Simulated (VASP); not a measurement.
**ZrSiRu: single point with PBE**

The system is ZrSiRu.

```
CELL_PARAMETERS angstrom
3.41227 5.92634 0.01135
-3.48483 5.96823 -0.03459
0.02524 -0.00737 3.76428
ATOMIC_POSITIONS crystal
Ru 0.24913 0.74242 0.99263
Ru 0.75208 0.99810 0.00006
Ru 0.02028 0.23195 0.97546
Zr 0.58128 0.42552 0.49466
Zr 0.39267 0.02091 0.49940
Zr 0.98922 0.58656 0.49063
Si 0.98306 0.99971 0.51259
Si 0.34504 0.32513 0.98187
Si 0.65836 0.66725 0.00525
```

The cell was built by a generator and needn't be a form met in nature.

```json
{"Program": "VASP 6.6.1", "Task": "single point", "Functional": "PBE", "Potentials or basis": "VASP PAW PBE potentials, release 64 (Ru_pv, Zr_sv, Si)", "Cutoff": "520 eV", "k mesh": "3 × 3 × 4", "Occupations": "gaussian, width 0.1 eV", "Spin": "no spin polarisation", "Dipole correction": "no", "Further INCAR settings": "ALGO = Fast; EDIFF = 1e-07; NBANDS = 55"}
```

```
Pressure               : -10.4 GPa
Largest force          : 1.287 eV/Å
Band gap on the k mesh : none (metal or under the smearing width)
```

Forces in eV/Å, atoms in the order of the input:
```
Ru  -0.684  0.187  0.161
Ru   0.227  0.289  0.208
Ru  -0.836 -0.773  0.553
Zr   0.165 -0.493 -0.067
Zr   1.085 -0.593 -0.355
Zr   0.589  0.454  0.135
Si   0.462  0.203 -0.794
Si  -0.799  0.214  0.534
Si  -0.209  0.512 -0.374
```

Stress tensor (GPa, compression positive):
```
-12.36   0.14  -1.48
  0.14  -9.75   0.56
 -1.48   0.56  -9.03
```

Levels at points of the mesh, in eV from the Fermi level:
```csv
k point,band 42,band 43,band 44,band 45,band 46,band 47
"(0.00, 0.00, 0.00)",-1.38,-0.24,0.09,0.18,0.25,0.30
"(0.00, 0.00, 0.50)",-1.03,-0.94,-0.89,-0.80,-0.44,-0.34
```

Run time: 5.6 min on 1 thread of AMD EPYC 9R14 (Zen 4) (shared host), peak memory 0.33 GiB.

Caveat: the k mesh is coarse (spacing up to 0.42 Å⁻¹), so the values aren't converged; forces of over 1 eV/Å show positions far from the minimum, so gaps and moduli don't describe the material at rest.
